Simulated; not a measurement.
## Mg2C: levels along high-symmetry lines

```
C Mg
1.0
     0.00000    2.72995    2.72995
     2.72995    0.00000    2.72995
     2.72995    2.72995    0.00000
C Mg
1 2
Direct
  0.00000 0.00000 0.00000
  0.25000 0.25000 0.25000
  0.75000 0.75000 0.75000
```

Atom numbers follow the list: C1, Mg2, Mg3.

The cell was built from the fluorite type and relaxed in the same program, and has space group Fm-3m; it needn't be a known or the stable phase.

All numbers below come from DFT, PBE, all-electron LAPW, scalar-relativistic.

Sampling and basis: a Γ-centred 10×10×10 k mesh, Fermi–Dirac smearing of 0.03 eV, basis error target 0.5 meV/atom, no spin polarisation.

Points in fractions of the reciprocal vectors of this cell: Γ (0, 0, 0), X (0.5, 0, 0.5), U (0.625, 0.25, 0.625), K (0.375, 0.375, 0.75), L (0.5, 0.5, 0.5), W (0.5, 0.25, 0.75). The path joins them by straight lines in the order Γ–X–U–K–Γ–L–W–X; legs that retrace an earlier one aren't tabulated. Energies are in eV from the top of the valence band.

Metal or insulator at this level of theory?

An insulator or semiconductor: gap 0.74 eV, indirect from Γ to X (0.5, 0, 0.5).

Tabulate bands 11 to 15, counted from the lowest band of the run, along the path.


| k (1/Å) | point | band 11 | band 12 | band 13 | band 14 | band 15 |
| --- | --- | --- | --- | --- | --- | --- |
| 0.00 | Γ | 0.00 | 0.00 | 0.00 | 1.36 | 6.48 |
| 0.29 |  | -1.14 | -0.29 | -0.29 | 2.57 | 5.98 |
| 0.58 |  | -2.49 | -0.87 | -0.87 | 2.79 | 5.03 |
| 0.86 |  | -3.55 | -1.34 | -1.34 | 1.37 | 4.28 |
| 1.15 | X | -4.01 | -1.51 | -1.51 | 0.74 | 4.01 |
| 1.25 |  | -3.98 | -1.71 | -1.49 | 0.91 | 4.14 |
| 1.35 |  | -3.88 | -2.15 | -1.43 | 1.28 | 4.51 |
| 1.46 |  | -3.72 | -2.65 | -1.33 | 1.69 | 5.05 |
| 1.56 | U | -3.50 | -3.10 | -1.19 | 2.10 | 5.57 |
| 1.73 |  | -3.51 | -3.00 | -1.44 | 2.69 | 5.72 |
| 1.91 |  | -3.58 | -2.74 | -1.77 | 3.25 | 5.48 |
| 2.09 |  | -3.51 | -3.00 | -1.44 | 2.69 | 5.72 |
| 2.26 | K | -3.50 | -3.10 | -1.19 | 2.10 | 5.57 |
| 2.57 |  | -3.69 | -2.55 | -0.66 | 3.49 | 5.24 |
| 2.87 |  | -2.98 | -1.36 | -0.18 | 3.94 | 5.20 |
| 3.18 |  | -1.42 | -0.37 | -0.01 | 2.58 | 6.25 |
| 3.48 | Γ | 0.00 | 0.00 | 0.00 | 1.36 | 6.48 |
| 3.73 |  | -1.16 | -0.07 | -0.07 | 2.27 | 6.34 |
| 3.98 |  | -2.77 | -0.23 | -0.23 | 3.06 | 6.14 |
| 4.23 |  | -4.11 | -0.37 | -0.37 | 3.28 | 5.78 |
| 4.48 | L | -4.68 | -0.42 | -0.42 | 3.30 | 5.55 |
| 4.68 |  | -4.55 | -0.97 | -0.56 | 3.83 | 4.46 |
| 4.89 |  | -4.17 | -1.96 | -1.02 | 3.62 | 4.69 |
| 5.09 |  | -3.58 | -2.74 | -1.77 | 3.25 | 5.48 |
| 5.29 | W | -3.03 | -3.03 | -2.40 | 3.18 | 6.09 |
| 5.44 |  | -3.44 | -2.55 | -2.30 | 2.71 | 5.84 |
| 5.58 |  | -3.75 | -2.07 | -2.04 | 1.85 | 4.93 |
| 5.72 |  | -3.94 | -1.70 | -1.67 | 1.08 | 4.26 |
| 5.87 | X | -4.01 | -1.51 | -1.51 | 0.74 | 4.01 |

Kohn–Sham gaps of semilocal functionals usually fall short of measured ones.

Timing: the run behind this (3 atoms in its input) took 11 s of wall time on one thread (processor not recorded). The program was a development build.
